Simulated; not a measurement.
# MgSe: a single-point run

Aim: a sound single-point run of MgSe. The structure is shown as the input types it. The cell is built on a prototype (zincblende) and needn't be the phase found in nature.

Computed with an electronic-structure code (density functional or hybrid calculation with the settings of its input, plane waves (as first typed), unless a step's input says otherwise).

1 further run of the same task is left out (it didn't finish).

## Step 1: The structure to begin with

The structure is cubic, space group F-43m (No. 216). The conventional cell has a = 5.947 Å, b = 5.947 Å, c = 5.947 Å, α = 90.00°, β = 90.00°, γ = 90.00°. Around Mg (site symmetry -43m) lie 4 Se at 2.58 Å. Se (site symmetry -43m) has 4 Mg at 2.58 Å as nearest neighbours.

As a file:

```xyz
2
Lattice="0.0000 2.9735 2.9735 2.9735 0.0000 2.9735 2.9735 2.9735 0.0000" Properties=species:S:1:pos:R:3 pbc="T T T"
Mg    0.0000    0.0000    0.0000
Se    1.4868    1.4868    1.4868
```

## Step 2: The calculation

input.yaml

```yaml
crystal:
  lattice:
    - [0.0, 2.9735414855, 2.9735414855]
    - [2.9735414855, 0.0, 2.9735414855]
    - [2.9735414855, 2.9735414855, 0.0]
  atoms:
    - { symbol: Mg, position: [0.0, 0.0, 0.0] }
    - { symbol: Se, position: [0.25, 0.25, 0.25] }
kpoints:
  mp_grid: { grid: [6, 6, 6] }
hamiltonian:
  xc: pbe
scf:
  occupations: { method: gaussian, width: 1.5 }
  n_extra_bands: 4
output:
  forces: true
  stress: true
  eigenvalues: true
```

Started as:

```bash
dft run input.yaml --threads 4 --pin off --max-ram 3686MiB --backend cpu --events-out ev --progress --plain --runs-dir out
```

Q: Will this input give a usable result? If not, why, and what should change?

The run converged and reported no error. That alone doesn't make the input a sound one.

The suspect setting: scf.occupations.method is gaussian; scf.occupations.width is 1.5. Occupations are smeared over electronvolts, wider than many features of the bands.

Run again and compare: delete scf.occupations.width (the default then holds) and set scf.occupations.method to fixed.

Of two timed runs behind this (inputs of 2 atoms), the shorter needed 0.47 s of wall time and the longer 0.53 s, on 4 threads of Arm Neoverse V2. For example: PBE single point, 0.47 s. The hosts were shared, and the program was a development build.
